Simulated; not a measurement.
**A plane-wave run on Cs$_{2}$NaYF$_{6}$**

input.yaml

```yaml
crystal:
  lattice:
    - [0.0, 4.430654, 4.430654]
    - [4.430654, 0.0, 4.430654]
    - [4.430654, 4.430654, 0.0]
  atoms:
    - { symbol: F, position: [0.756, 0.244, 0.244] }
    - { symbol: F, position: [0.244, 0.756, 0.244] }
    - { symbol: F, position: [0.244, 0.756, 0.756] }
    - { symbol: F, position: [0.756, 0.244, 0.756] }
    - { symbol: F, position: [0.244, 0.244, 0.756] }
    - { symbol: F, position: [0.756, 0.756, 0.244] }
    - { symbol: Na, position: [0.5, 0.5, 0.5] }
    - { symbol: "Y", position: [0.0, 0.0, 0.0] }
    - { symbol: Cs, position: [0.25, 0.25, 0.25] }
    - { symbol: Cs, position: [0.75, 0.75, 0.75] }
  symmetry: { tolerance: 0.0003 }
kpoints:
  mp_grid: { grid: [5, 5, 5], shift: [0, 0, 0] }
  band_path:
    path:
      - [0.0, 0.0, 0.0]
      - [0.5, 0.0, 0.5]
      - [0.625, 0.25, 0.625]
      - [0.375, 0.375, 0.75]
      - [0.0, 0.0, 0.0]
      - [0.5, 0.5, 0.5]
      - [0.5, 0.25, 0.75]
      - [0.5, 0.0, 0.5]
    npoints: 8
magnetization:
  spin_polarized: false
scf:
  occupations: { method: cold, width: 0.1354 }
  lower_state_search: "off"
  max_iter: 200
hamiltonian:
  pseudopotentials: { kind: paw }
  xc: pbe
basis:
  ecutwfc: 420
  fft_grid_basis: typed
output:
  forces: true
  stress: true
  eigenvalues: true
  bader: true
  populations: true
  elf: true
  write_potential: true
  volumetric_format: npy
  dos:
    e_range: [-12, 8]
    de: 0.05
    projected: { site_lists: { Cs: [Cs], F: [F], Na: [Na], "Y": ["Y"] } }
checkpoint:
  read: saved_state
```

The run starts from an earlier solution of this cell. 

Excerpt of what it printed:

```
SCF iter   1: F=—  Δρ=3.21e-4  dr2=6.78e-5
SCF iter   2: F=—  S|Δr|=    0.00e0  Δρ=1.72e-4  dr2=2.09e-5
SCF iter   3: F=—  S|Δr|=    0.00e0  Δρ=1.98e-5  dr2=4.92e-7
SCF iter   4: F=—  S|Δr|=    0.00e0  Δρ=1.41e-5  dr2=2.17e-7
SCF iter   5: F=-21543.2311 eV  S|Δr|=    0.00e0  Δρ=3.29e-6  dr2=1.19e-8
Free energy (F): -21543.2311 eV
Harris-Foulkes:  -21543.2311 eV  (|F-HF|=1.12e-8)
Internal energy: -21543.2311 eV  (E = F + TS)
E sigma→0 (E₀):  -21543.2311 eV
Fermi energy:    6.7334 eV
--- Forces (eV/Å), atoms counted from 1 ---
  atom   1  F      0.0163     0.0000     0.0000
  atom   2  F      0.0000     0.0163     0.0000
  atom   3  F     -0.0163     0.0000     0.0000
  atom   4  F      0.0000    -0.0163     0.0000
  atom   5  F      0.0000     0.0000     0.0163
  atom   6  F      0.0000     0.0000    -0.0163
  atom   7  Na     0.0000     0.0000     0.0000
  atom   8  Y      0.0000     0.0000     0.0000
  atom   9  Cs     0.0000     0.0000     0.0000
  atom  10  Cs     0.0000     0.0000     0.0000
--- Stress (GPa, compression-positive) ---
        4.7685       0.0000       0.0000
        0.0000       4.7685       0.0000
        0.0000       0.0000       4.7685
  P = ⅓ Tr σ = 4.7685 GPa (47.685 kbar)
--- Bader charges: 10 sites ---
  site symbol  charge [e]  shift [e]
     0      F     -0.8267     0.0001
     1      F     -0.8267     0.0001
     2      F     -0.8267     0.0001
     3      F     -0.8267     0.0001
     4      F     -0.8267     0.0001
     5      F     -0.8267     0.0001
     6     Na      0.8920     0.0006
     7      Y      2.2852     0.0001
     8     Cs      0.8913     0.0000
     9     Cs      0.8914     0.0000
```

Origin: a known structure type with other elements, at an estimated volume, so it need not be a known compound.

Cost: the run behind this (10 atoms in its input) took 77 s of wall time on one thread (processor not recorded). The program was a development build.
